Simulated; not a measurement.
Strain and the gap of ScAlN2 (ordering on rocksalt)

ScAlN2, ordered on the rocksalt lattice (R-3m) with 4 atoms a cell, relaxed with r2SCAN. Space group R-3m (No. 166), trigonal; conventional cell a = 3.037 Å, c = 14.746 Å, 9.82 Å³ an atom. Around Sc lie 6 N at 2.20 Å; around Al lie 6 N at 2.09 Å; around N lie 3 Al at 2.09 Å and 3 Sc at 2.20 Å.

The axes x, y and z are those of this cell:
```xyz
4
Lattice="1.5185 0.8767 4.9154 -1.5185 0.8767 4.9154 0.0000 -1.7534 4.9154" Properties=species:S:1:pos:R:3 pbc="T T T"
Sc    1.5185    0.8767    4.9154
Al    0.0000    0.0000    7.3731
N     0.0000    0.0000    3.5879
N     0.0000    0.0000   11.1583
```

Unstrained: PBE gives an indirect gap of 0.760 eV, from Γ to F; the least direct gap is 2.557 eV at k = (0.531, 0, 0.469). The r2SCAN gap is indirect, 1.178 eV (Γ to F), below the direct gap of 3.022 eV at k = (0.531, 0, 0.469). The HSE06 gap is indirect, 1.903 eV (Γ to F), below the direct gap of 3.881 eV at k = (0.531, 0, 0.469). Meshes: PBE 10×10×10, r2SCAN 10×10×10, HSE06 6×6×6. Strains are changes of length per length, and xy shears are angles. After each strain the atoms were relaxed again with r2SCAN within the symmetry that the strain leaves, so tilts or polar shifts that break it weren't tested; points keep the names that they have in the unstrained zone. No spin polarisation and no zero-point or thermal motion; the cell was built from a prototype and may be hypothetical.

Changes of the least gap in eV (an overlap counts as a negative gap):
```tsv
strain	volume change (%)	space group	PBE	r2SCAN	HSE06	energy rise, r2SCAN (meV/atom)
xy shear, engineering strain (angle) -0.76 %	0.0	P-1	-0.007	-0.007	-0.007	0.3
isotropic -3.45 % on every length	-10.0	R-3m	-0.256	-0.247	-0.257	86.8
```

Xy shear, engineering strain (angle) -0.76 %. HSE06: the gap goes from 1.903 to 1.896 eV (-0.007 eV); with r2SCAN the top three valence levels at Γ, grouped 1+2 from the top over 342 meV, become 1+1+1 over 359 meV. Stress change with r2SCAN, compression positive: xx +0.01, yy +0.02, zz +0.01, xy +1.36, xz -0.45 GPa.

Isotropic -3.45 % on every length. HSE06: the gap goes from 1.903 to 1.646 eV (-0.257 eV); with r2SCAN the top three valence levels at Γ, grouped 1+2 from the top over 342 meV, become 1+2 over 411 meV. Stress change with r2SCAN, compression positive: xx +30.81, yy +30.81, zz +31.25 GPa. For HSE06, dE_g/d ln V = 2.4 eV over this step.

Coordinates of k points refer to the reciprocal vectors of the primitive cell of the runs.

The splittings at Γ are without spin-orbit coupling, which regroups them where it is of like size.

Wall times with 4 atoms in the input: PBE band structure, 2.6 s on 2 threads; PBE single point (2 runs), 1.8 to 6 s each on 4 threads; r2SCAN single point (3 runs), 3.6 to 13 s each on 2 to 4 threads; PBE relaxation, 10 s on 2 threads; r2SCAN relaxation, 19 s on 2 threads; HSE06 single point (3 runs), 58 s to 1.7 min each on 2 to 4 threads. They ran on Arm Neoverse V2 (where recorded). Each time covers all that its run computed. Some hosts were shared, and the program was a development build.
